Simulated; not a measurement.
# C on Co(0001): change of the work function, part 2 of 4

How does C on the fcc site change the work function of Co(0001) as the layer fills?

Plane-wave DFT, PBE, built-in PAW.

So far, work function, upper face (eV): step 2 (the clean slab) 4.93.

## (3) The covered slab, k-mesh 4×4×1, coverage 0.111 ML

System of this step: C/Co(0001). The cell holds 37 atoms: 36 Co and 1 C. Its edges and angles: a = 7.530 Å, b = 7.530 Å, c = 25.519 Å, α = 90.0°, β = 90.0°, γ = 60.0°. Vacuum lies along c.

The clean slab as it ended is repeated in the plane and the adsorbate is set on one face; the cell's size fixes the coverage, and the k-mesh shrinks with it to keep the sampling density about even. Adsorbate and upper layers relax, since the dipole depends on the height.

Contents of input.yaml:

```yaml
crystal:
  lattice:
    - [7.53, 0.0, 0.0]
    - [3.765, 6.5211712905, 0.0]
    - [0.0, 0.0, 25.519378803]
  atoms:
    - { symbol: Co, position: [0.2222222222, 0.2222222222, 0.3526731614], spin: 1.82 }
    - { symbol: Co, position: [0.0, 0.0, 0.4324403852], spin: 1.76 }
    - { symbol: Co, position: [0.2222222222, 0.2222222222, 0.5125915177], spin: 1.74 }
    - { symbol: Co, position: [0.0, 0.0, 0.5888247203], spin: 1.79 }
    - { symbol: Co, position: [0.2222222222, 0.5555555556, 0.3526731614], spin: 1.82 }
    - { symbol: Co, position: [0.0, 0.3333333333, 0.4324403852], spin: 1.76 }
    - { symbol: Co, position: [0.2222222222, 0.5555555556, 0.5125915177], spin: 1.74 }
    - { symbol: Co, position: [0.0, 0.3333333333, 0.5888247203], spin: 1.79 }
    - { symbol: Co, position: [0.2222222222, 0.8888888889, 0.3526731614], spin: 1.82 }
    - { symbol: Co, position: [0.0, 0.6666666667, 0.4324403852], spin: 1.76 }
    - { symbol: Co, position: [0.2222222222, 0.8888888889, 0.5125915177], spin: 1.74 }
    - { symbol: Co, position: [0.0, 0.6666666667, 0.5888247203], spin: 1.79 }
    - { symbol: Co, position: [0.5555555556, 0.2222222222, 0.3526731614], spin: 1.82 }
    - { symbol: Co, position: [0.3333333333, 0.0, 0.4324403852], spin: 1.76 }
    - { symbol: Co, position: [0.5555555556, 0.2222222222, 0.5125915177], spin: 1.74 }
    - { symbol: Co, position: [0.3333333333, 0.0, 0.5888247203], spin: 1.79 }
    - { symbol: Co, position: [0.5555555556, 0.5555555556, 0.3526731614], spin: 1.82 }
    - { symbol: Co, position: [0.3333333333, 0.3333333333, 0.4324403852], spin: 1.76 }
    - { symbol: Co, position: [0.5555555556, 0.5555555556, 0.5125915177], spin: 1.74 }
    - { symbol: Co, position: [0.3333333333, 0.3333333333, 0.5888247203], spin: 1.79 }
    - { symbol: Co, position: [0.5555555556, 0.8888888889, 0.3526731614], spin: 1.82 }
    - { symbol: Co, position: [0.3333333333, 0.6666666667, 0.4324403852], spin: 1.76 }
    - { symbol: Co, position: [0.5555555556, 0.8888888889, 0.5125915177], spin: 1.74 }
    - { symbol: Co, position: [0.3333333333, 0.6666666667, 0.5888247203], spin: 1.79 }
    - { symbol: Co, position: [0.8888888889, 0.2222222222, 0.3526731614], spin: 1.82 }
    - { symbol: Co, position: [0.6666666667, 0.0, 0.4324403852], spin: 1.76 }
    - { symbol: Co, position: [0.8888888889, 0.2222222222, 0.5125915177], spin: 1.74 }
    - { symbol: Co, position: [0.6666666667, 0.0, 0.5888247203], spin: 1.79 }
    - { symbol: Co, position: [0.8888888889, 0.5555555556, 0.3526731614], spin: 1.82 }
    - { symbol: Co, position: [0.6666666667, 0.3333333333, 0.4324403852], spin: 1.76 }
    - { symbol: Co, position: [0.8888888889, 0.5555555556, 0.5125915177], spin: 1.74 }
    - { symbol: Co, position: [0.6666666667, 0.3333333333, 0.5888247203], spin: 1.79 }
    - { symbol: Co, position: [0.8888888889, 0.8888888889, 0.3526731614], spin: 1.82 }
    - { symbol: Co, position: [0.6666666667, 0.6666666667, 0.4324403852], spin: 1.76 }
    - { symbol: Co, position: [0.8888888889, 0.8888888889, 0.5125915177], spin: 1.74 }
    - { symbol: Co, position: [0.6666666667, 0.6666666667, 0.5888247203], spin: 1.79 }
    - { symbol: C, position: [0.1111111111, 0.1111111111, 0.6473268386] }
magnetization:
  spin_polarized: true
kpoints:
  mp_grid: { grid: [4, 4, 1] }
hamiltonian:
  xc: pbe
scf:
  occupations: { method: fermi_dirac, width: 0.1 }
  convergence: { dr2_threshold: 1.0e-08 }
efield:
  axis: 3
  dipole_correction: true
  ramp_position: 0.97
  ramp_width: 0.06
relax:
  f_tol: 0.02
  max_steps: 60
  constraints:
    - { sites: [0, 1, 4, 5, 8, 9, 12, 13, 16, 17, 20, 21, 24, 25, 28, 29, 32, 33] }
output:
  write_potential: true
  write_density: true
  volumetric_format: npy
```

On the command line:

```bash
$ dft run input.yaml --threads 4 --pin off --max-ram 16384MiB --backend cpu --events-out ev --progress --plain --runs-dir out
```

Numbers of over 12 decimals in the logs are rounded to 6 here.

Log:

```text
[...]
Crystal: 37 atoms, lattice volume = 1253.114 Å³
Basis set: ecut = 420 eV, 24541 PW (Γ), exchange–correlation on 108×108×360 points (8 copies of the dense FFT grid, shifted against one another)
Bands: 408, of which v1, the nominal top of the filled ones, is band 308 counted from 1 (307 counted from 0)
Symmetry: 6 space group operations
k-points: 4 of 16 (time reversal used)
[...]
Starting moments: Σ|m| = 63.99 μB on 36 of 37 sites
[...]
SCF iter   1: F=—  HF=-184761.804355 eV  |F-HF|=—  |Δ(HF+E_count)|=         —  Δρ=4.78e-2 (↑1.25e-2 ↓4.78e-2)  dr2=4.95e1  dr2_m=5.27e0  M=62.747 μB ∫|m|=64.977 μB  β_m=1.00  ethr=3.10e-3  p=-0.000 e·Å  D=-1.41e-6 V/Å  ΔV_dip=0.00 eV  dr2_dipole=4.97e-1  V_vac-E_F(+/−)=7.46/7.46 eV  ⟨swp⟩=8.6  Hψ=16173  notcnv=0  defer=311
[...]
SCF iter  18: F=-184777.221638 eV  HF=-184777.221638 eV  |F-HF|=3.20e-10  |Δ(HF+E_count)|=   7.97e-9  Δρ=3.41e-7 (↑2.15e-7 ↓3.41e-7)  dr2=2.16e-9  dr2_m=1.90e-10  M=60.643 μB ∫|m|=66.827 μB  ethr=1.00e-12  p=-0.109 e·Å  D=-1.58e-2 V/Å  ΔV_dip=0.40 eV  dr2_dipole=1.14e-10  V_vac-E_F(+/−)=5.40/4.99 eV  ⟨swp⟩=6.6  Hψ=18954  notcnv=0
SCF 1 converged in 18 iterations: F = -184777.221638 eV  dr2 = 2.16e-9
[...]
relax step   1: F+E_penalty+E_count = -184777.22163772 eV  Δ(F+E_penalty+E_count) = +0.000e0 eV  max|allowed force component| = 4.324e0 eV/Å  Δτ_max = 0.0000 Å  (18 SCF iters, accepted)
[...]
SCF iter  13: F=-184777.932496 eV  HF=-184777.932496 eV  |F-HF|=4.07e-10  |Δ(HF+E_count)|=   2.59e-9  Δρ=3.35e-7 (↑2.01e-7 ↓3.35e-7)  dr2=1.90e-9  dr2_m=1.91e-10  M=60.511 μB ∫|m|=66.482 μB  ethr=1.00e-12  p=-0.086 e·Å  D=-1.24e-2 V/Å  ΔV_dip=0.32 eV  dr2_dipole=6.24e-15  V_vac-E_F(+/−)=5.31/4.99 eV  ⟨swp⟩=5.4  Hψ=18960  notcnv=0
SCF 2 converged in 13 iterations: F = -184777.932496 eV  dr2 = 1.90e-9
[...]
relax step   2: F+E_penalty+E_count = -184777.93249579 eV  Δ(F+E_penalty+E_count) = -7.109e-1 eV  max|allowed force component| = 3.362e0 eV/Å  Δτ_max = 0.1619 Å  (13 SCF iters, accepted)
SCF iter   1: F=—  HF=-184778.105301 eV  |F-HF|=—  |Δ(HF+E_count)|=         —  Δρ=6.79e-3 (↑6.05e-3 ↓6.79e-3)  dr2=7.60e-1  dr2_m=3.15e-1  M=60.188 μB ∫|m|=66.173 μB  β_m=1.00  ethr=9.40e-4  p=-0.086 e·Å  D=-1.24e-2 V/Å  ΔV_dip=0.32 eV  dr2_dipole=6.55e-3  V_vac-E_F(+/−)=5.30/4.98 eV  ⟨swp⟩=6.2  Hψ=8886  notcnv=0  defer=366
[...]
SCF iter  14: F=-184778.130072 eV  HF=-184778.130072 eV  |F-HF|=1.18e-8  |Δ(HF+E_count)|=   4.99e-8  Δρ=3.64e-7 (↑2.79e-7 ↓3.64e-7)  dr2=3.73e-9  dr2_m=2.13e-10  M=60.162 μB ∫|m|=66.168 μB  ethr=1.00e-12  p=-0.092 e·Å  D=-1.33e-2 V/Å  ΔV_dip=0.34 eV  dr2_dipole=4.31e-11  V_vac-E_F(+/−)=5.31/4.98 eV  ⟨swp⟩=5.9  Hψ=18942  notcnv=0
SCF 3 converged in 14 iterations: F = -184778.130072 eV  dr2 = 3.73e-9
relax step   3: F+E_penalty+E_count = -184778.13007162 eV  Δ(F+E_penalty+E_count) = -1.976e-1 eV  max|allowed force component| = 2.094e0 eV/Å  Δτ_max = 0.2000 Å  (14 SCF iters, accepted)
[...]
relax step   4: F+E_penalty+E_count = -184778.44163448 eV  Δ(F+E_penalty+E_count) = -3.116e-1 eV  max|allowed force component| = 8.497e-1 eV/Å  Δτ_max = 0.1947 Å  (15 SCF iters, accepted)
[...]
relax step   5: F+E_penalty+E_count = -184778.51913550 eV  Δ(F+E_penalty+E_count) = -7.750e-2 eV  max|allowed force component| = 7.369e-2 eV/Å  Δτ_max = 0.0757 Å  (13 SCF iters, accepted)
SCF iter   1: F=—  HF=-184778.520221 eV  |F-HF|=—  |Δ(HF+E_count)|=         —  Δρ=4.46e-4 (↑4.14e-4 ↓4.46e-4)  dr2=1.58e-3  dr2_m=1.79e-3  M=60.048 μB ∫|m|=65.885 μB  β_m=1.00  ethr=3.51e-6  p=-0.050 e·Å  D=-7.27e-3 V/Å  ΔV_dip=0.19 eV  dr2_dipole=9.72e-5  V_vac-E_F(+/−)=5.17/4.98 eV  ⟨swp⟩=3.4  Hψ=6253  notcnv=0  defer=398
[...]
SCF iter  12: F=-184778.520084 eV  HF=-184778.520084 eV  |F-HF|=2.65e-9  |Δ(HF+E_count)|=   6.46e-9  Δρ=4.19e-7 (↑9.20e-8 ↓4.19e-7)  dr2=2.52e-9  dr2_m=5.72e-10  M=60.052 μB ∫|m|=65.887 μB  ethr=1.00e-12  p=-0.050 e·Å  D=-7.19e-3 V/Å  ΔV_dip=0.18 eV  dr2_dipole=6.75e-11  V_vac-E_F(+/−)=5.16/4.98 eV  ⟨swp⟩=6.5  Hψ=16893  notcnv=0
SCF 6 converged in 12 iterations: F = -184778.520084 eV  dr2 = 2.52e-9
relax step   6: F+E_penalty+E_count = -184778.52008444 eV  Δ(F+E_penalty+E_count) = -9.489e-4 eV  max|allowed force component| = 1.560e-2 eV/Å  Δτ_max = 0.0080 Å  (12 SCF iters, accepted)
NSCF: frozen V_eff on 4 k-points
[...]
SCF converged after 12 iterations
Magnetization: 60.0521 μB (338.0260 up, 277.9740 down)
Absolute magnetization: 65.9049 μB (∫|ρ↑−ρ↓|, with the PAW one-centre terms)
[...]
Per-site moments (μB) at R_I (Å): [(1.825376, 1.030734), (1.755525, 1.026371), (1.787578, 0.995736), (1.118516, 0.736128), (1.829729, 1.030734), (1.755525, 1.026371), (1.738114, 0.998732), (1.118516, 0.736128), (1.825376, 1.030734), (1.751396, 1.026829), (1.787578, 0.995736), (1.784644, 0.999331), (1.829729, 1.030734), (1.755525, 1.026371), (1.738114, 0.998732), (1.118516, 0.736128), (1.829729, 1.030734), (1.756347,  [...]
Free energy (F): -184778.520084 eV
[...]
Internal energy: -184777.219105 eV  (E = F + TS)
E sigma→0 (E₀):  -184777.869595 eV
Entropy (-TS):   -1.300980 eV (-35.162 meV/atom)
Fermi energy:    2.512662 eV
Dipole field:    D = -0.007183 V/Å  (p = -0.049744 e·Å, saw-weighted, corrected)
Work function:   Φ+ = 5.1647 eV   Φ− = 4.9813 eV
[...]
--- Forces (eV/Å), atoms counted from 1 ---
  atom   1  Co    -0.00322652    -0.00186283     0.48449250
  atom   2  Co     0.02316390     0.01337368    -0.45094600
  atom   3  Co    -0.00526641    -0.00304057     0.00299658
  atom   4  Co    -0.00637554    -0.00368092    -0.00170151
  atom   5  Co     0.00340349    -0.00196500     0.44494114
  atom   6  Co    -0.00000000    -0.02674736    -0.45094600
  atom   7  Co    -0.00028384     0.00016388     0.00097284
  atom   8  Co     0.00000000     0.00736184    -0.00170151
  atom   9  Co     0.00000000     0.00372566     0.48449250
  atom  10  Co    -0.01075629     0.00621015    -0.47767042
  atom  11  Co    -0.00000000     0.00608113     0.00299658
  atom  12  Co    -0.00096117     0.00055493     0.00486687
  atom  13  Co     0.00000000     0.00393001     0.44494114
  atom  14  Co    -0.02316390     0.01337368    -0.45094600
  atom  15  Co     0.00000000    -0.00032775     0.00097284
  atom  16  Co     0.00637554    -0.00368092    -0.00170151
  atom  17  Co    -0.00340349    -0.00196500     0.44494114
  atom  18  Co    -0.02775986    -0.01602716    -0.46837827
  atom  19  Co     0.00028384     0.00016388     0.00097284
  atom  20  Co     0.00401106     0.00231579    -0.00715483
  atom  21  Co    -0.00961094     0.00554888     0.47864949
  atom  22  Co    -0.00000000     0.03205432    -0.46837827
  atom  23  Co    -0.00526721     0.00304103    -0.00588040
  atom  24  Co     0.00000000    -0.00463157    -0.00715483
  atom  25  Co     0.00322652    -0.00186283     0.48449250
  atom  26  Co    -0.00000000    -0.01242029    -0.47767042
  atom  27  Co     0.00526641    -0.00304057     0.00299658
  atom  28  Co    -0.00000000    -0.00110987     0.00486687
  atom  29  Co     0.00000000    -0.01109776     0.47864949
  atom  30  Co     0.02775986    -0.01602716    -0.46837827
  atom  31  Co     0.00000000    -0.00608206    -0.00588040
  atom  32  Co    -0.00401106     0.00231579    -0.00715483
  atom  33  Co     0.00961094     0.00554888     0.47864949
  atom  34  Co     0.01075629     0.00621015    -0.47767042
  atom  35  Co     0.00526721     0.00304103    -0.00588040
  atom  36  Co     0.00096117     0.00055493     0.00486687
  atom  37  C      0.00000000    -0.00000000    -0.01559508
  max |Σ_I F_I| component: 3.11e-5 eV/Å
--- Band table (eV; the first three rows and the last of 8) ---
  k-point 0 ↑: bands = [... 304 lower, 1.3403, 1.3425, 1.3425, 1.3554, 1.3554, 1.3696, 1.3731, 1.3936, ... 96 higher]
  k-point 1 ↑: bands = [... 304 lower, 1.3427, 1.3624, 1.3720, 1.3762, 1.3883, 1.4120, 1.4328, 1.4462, ... 96 higher]
  k-point 2 ↑: bands = [... 304 lower, 1.3913, 1.4042, 1.4277, 1.4316, 1.4332, 1.4496, 1.4587, 1.4605, ... 96 higher]
  k-point 3 ↓: bands = [... 304 lower, 3.3235, 3.3317, 3.3543, 3.3637, 3.3704, 3.3988, 3.4051, 3.4165, ... 96 higher]
--- Relaxed structure (6 steps of the walk, 6 accepted, 0 SCFs on fresh bases) ---
  F+E_penalty+E_count = -184778.52008444 eV   max|allowed force component| = 1.560e-2 eV/Å
  atoms:
    - { symbol: Co, position: [0.222222, 0.222222, 0.352673] }
    - { symbol: Co, position: [1.1111101403313757e-11, 1.1111101403313758e-11, 0.432440] }
    - { symbol: Co, position: [0.222322, 0.222322, 0.512865] }
    - { symbol: Co, position: [-0.00293074, -0.00293074, 0.592291] }
    - { symbol: Co, position: [0.222222, 0.555556, 0.352673] }
    - { symbol: Co, position: [1.1111084274872951e-11, 0.333333, 0.432440] }
    - { symbol: Co, position: [0.222485, 0.555424, 0.511940] }
    - { symbol: Co, position: [-0.00293074, 0.339195, 0.592291] }
    - { symbol: Co, position: [0.222222, 0.888889, 0.352673] }
    - { symbol: Co, position: [-2.2222279572048365e-11, 0.666667, 0.432440] }
    - { symbol: Co, position: [0.222322, 0.888689, 0.512865] }
    - { symbol: Co, position: [8.120148742846167e-5, 0.666626, 0.587981] }
    - { symbol: Co, position: [0.555556, 0.222222, 0.352673] }
    - { symbol: Co, position: [0.333333, 1.1111101403313758e-11, 0.432440] }
    - { symbol: Co, position: [0.555424, 0.222485, 0.511940] }
    - { symbol: Co, position: [0.339195, -0.00293074, 0.592291] }
    - { symbol: Co, position: [0.555556, 0.555556, 0.352673] }
    - { symbol: Co, position: [0.333333, 0.333333, 0.432440] }
    - { symbol: Co, position: [0.555424, 0.555424, 0.511940] }
    - { symbol: Co, position: [0.334346, 0.334346, 0.588161] }
    - { symbol: Co, position: [0.555556, 0.888889, 0.352673] }
    - { symbol: Co, position: [0.333333, 0.666667, 0.432440] }
    - { symbol: Co, position: [0.555361, 0.888986, 0.511734] }
    - { symbol: Co, position: [0.334346, 0.664641, 0.588161] }
    - { symbol: Co, position: [0.888889, 0.222222, 0.352673] }
    - { symbol: Co, position: [0.666667, -2.2222234688031943e-11, 0.432440] }
    - { symbol: Co, position: [0.888689, 0.222322, 0.512865] }
    - { symbol: Co, position: [0.666626, 8.120148742842238e-5, 0.587981] }
    - { symbol: Co, position: [0.888889, 0.555556, 0.352673] }
    - { symbol: Co, position: [0.666667, 0.333333, 0.432440] }
    - { symbol: Co, position: [0.888986, 0.555361, 0.511734] }
    - { symbol: Co, position: [0.664641, 0.334346, 0.588161] }
    - { symbol: Co, position: [0.888889, 0.888889, 0.352673] }
    - { symbol: Co, position: [0.666667, 0.666667, 0.432440] }
    - { symbol: Co, position: [0.888986, 0.888986, 0.511734] }
    - { symbol: Co, position: [0.666626, 0.666626, 0.587981] }
    - { symbol: C, position: [0.111111, 0.111111, 0.630931] }
```

Run time: 32 min. Hardware: 4 threads of Arm Neoverse V1, shared host; peak memory 9.9 GiB.

The steps of the relaxation:

| step | energy less that of the first step (eV) | largest force component (eV/Å) |
| --- | --- | --- |
| 1 | 0.0000 | 4.3243 |
| 2 | -0.7109 | 3.3615 |
| 3 | -0.9084 | 2.0937 |
| 4 | -1.2200 | 0.8497 |
| 5 | -1.2975 | 0.0737 |
| 6 | -1.2984 | 0.0156 |

Forces are held to the 6 operations that the run works with; a distortion that breaks them can't arise in this run.

The atoms that moved most (Å):

| atom | dx | dy | dz | length |
| --- | --- | --- | --- | --- |
| C37 | 0.000 | 0.000 | -0.418 | 0.418 |
| Co4 | -0.033 | -0.019 | 0.088 | 0.096 |
| Co8 | 0.000 | 0.038 | 0.088 | 0.096 |
| Co16 | 0.033 | -0.019 | 0.088 | 0.096 |
| Co35 | 0.001 | 0.001 | -0.022 | 0.022 |
| Co31 | 0.000 | -0.001 | -0.022 | 0.022 |
| Co23 | -0.001 | 0.001 | -0.022 | 0.022 |
| Co36 | 0.000 | 0.000 | -0.022 | 0.022 |

The relaxed structure:

```cif
data_structure
_symmetry_space_group_name_H-M 'P 1'
_symmetry_Int_Tables_number 1
_cell_length_a 7.5300
_cell_length_b 7.5300
_cell_length_c 25.5194
_cell_angle_alpha 90.000
_cell_angle_beta 90.000
_cell_angle_gamma 60.000
_cell_volume 1253.11
loop_
_atom_site_label
_atom_site_type_symbol
_atom_site_fract_x
_atom_site_fract_y
_atom_site_fract_z
_atom_site_occupancy
Co1 Co 0.22222 0.22222 0.35267 1
Co2 Co 0.00000 0.00000 0.43244 1
Co3 Co 0.22232 0.22232 0.51286 1
Co4 Co 0.99707 0.99707 0.59229 1
Co5 Co 0.22222 0.55556 0.35267 1
Co6 Co 0.00000 0.33333 0.43244 1
Co7 Co 0.22249 0.55542 0.51194 1
Co8 Co 0.99707 0.33919 0.59229 1
Co9 Co 0.22222 0.88889 0.35267 1
Co10 Co 0.00000 0.66667 0.43244 1
Co11 Co 0.22232 0.88869 0.51286 1
Co12 Co 0.00008 0.66663 0.58798 1
Co13 Co 0.55556 0.22222 0.35267 1
Co14 Co 0.33333 0.00000 0.43244 1
Co15 Co 0.55542 0.22249 0.51194 1
Co16 Co 0.33919 0.99707 0.59229 1
Co17 Co 0.55556 0.55556 0.35267 1
Co18 Co 0.33333 0.33333 0.43244 1
Co19 Co 0.55542 0.55542 0.51194 1
Co20 Co 0.33435 0.33435 0.58816 1
Co21 Co 0.55556 0.88889 0.35267 1
Co22 Co 0.33333 0.66667 0.43244 1
Co23 Co 0.55536 0.88899 0.51173 1
Co24 Co 0.33435 0.66464 0.58816 1
Co25 Co 0.88889 0.22222 0.35267 1
Co26 Co 0.66667 0.00000 0.43244 1
Co27 Co 0.88869 0.22232 0.51286 1
Co28 Co 0.66663 0.00008 0.58798 1
Co29 Co 0.88889 0.55556 0.35267 1
Co30 Co 0.66667 0.33333 0.43244 1
Co31 Co 0.88899 0.55536 0.51173 1
Co32 Co 0.66464 0.33435 0.58816 1
Co33 Co 0.88889 0.88889 0.35267 1
Co34 Co 0.66667 0.66667 0.43244 1
Co35 Co 0.88899 0.88899 0.51173 1
Co36 Co 0.66663 0.66663 0.58798 1
C37 C 0.11111 0.11111 0.63093 1
```

This step gave:

- energy at zero smearing: -184777.8696 eV
- total moment: 60.05 μB
- work function, upper face: 5.165 eV
- work function, lower face: 4.981 eV
- dipole along the normal: -0.04974 e·Å
- step between the vacuum levels: 0.1833 eV

Running mean over 2.03561 Å of the planar mean; the ramp of the sawtooth is left out. The electron's electrostatic potential energy less the Fermi level by z:

| z (Å) | electron's electrostatic potential energy less the Fermi level (eV) |
| --- | --- |
| 3.0 | 4.98 |
| 3.5 | 4.98 |
| 4.0 | 4.98 |
| 4.5 | 4.98 |
| 5.0 | 4.98 |
| 5.5 | 4.96 |
| 6.0 | 4.92 |
| 6.5 | 4.76 |
| 7.0 | 4.19 |
| 7.5 | 1.92 |
| 8.0 | -3.46 |
| 8.5 | -8.59 |
| 9.0 | -10.3 |
| 9.5 | -10.5 |
| 10.0 | -10.5 |
| 10.5 | -10.5 |
| 11.0 | -10.6 |
| 11.5 | -10.6 |
| 12.0 | -10.6 |
| 12.5 | -10.6 |
| 13.0 | -10.6 |
| 13.5 | -11.0 |
| 14.0 | -11.3 |
| 14.5 | -11.0 |
| 15.0 | -10.7 |
| 15.5 | -9.48 |
| 16.0 | -4.69 |
| 16.5 | 0.880 |
| 17.0 | 3.73 |
| 17.5 | 4.75 |
| 18.0 | 5.07 |
| 18.5 | 5.14 |
| 19.0 | 5.16 |
| 19.5 | 5.16 |
| 20.0 | 5.16 |
| 20.5 | 5.16 |
| 21.0 | 5.16 |
| 21.5 | 5.16 |
| 22.0 | 5.16 |
| 22.5 | 5.16 |

Site moment by element, in μB:

| element | atoms | mean | spread (r.m.s.) | least | largest |
| --- | --- | --- | --- | --- | --- |
| Co | 36 | 1.73 | 0.19 | 1.12 | 1.83 |
| C | 1 | -0.10 | 0.00 | -0.10 | -0.10 |

The atoms farthest from the mean of their element:

| atom | x, y, z (Å) | site moment (μB) |
| --- | --- | --- |
| Co4 | -0.03, -0.02, 15.11 | 1.12 |
| Co8 | 1.26, 2.21, 15.11 | 1.12 |
| Co16 | 2.54, -0.02, 15.11 | 1.12 |
| Co13 | 5.02, 1.45, 9.00 | 1.83 |
| Co5 | 3.76, 3.62, 9.00 | 1.83 |
| Co17 | 6.28, 3.62, 9.00 | 1.83 |
| Co21 | 7.53, 5.80, 9.00 | 1.83 |
| Co33 | 10.04, 5.80, 9.00 | 1.83 |

The relaxation took 6 steps and lowered the energy by 1.3 eV; the largest force on the free atoms ends at 0.016 eV/Å.

The covered face has 5.16 eV, +0.24 eV against the clean one; the bare back face has moved by -0.01 eV, a measure of how thin the slab is.

(Continued in part 3 of 4.)

[Logs are printed without paths, hosts, clocks, repeated set-up lines and the standing remarks that a program may print on its own settings, such as how far it seeks lower states.]

[Hosts, paths, dates, database ids (printed as entryN), source tags and the programs' standing remarks are cut or masked in the printed files.]

[Maps of the electrostatic potential energy from the program leave out the sawtooth potential of an applied field or a dipole correction, so their vacuum need not be flat; planar profiles and work functions include it.]
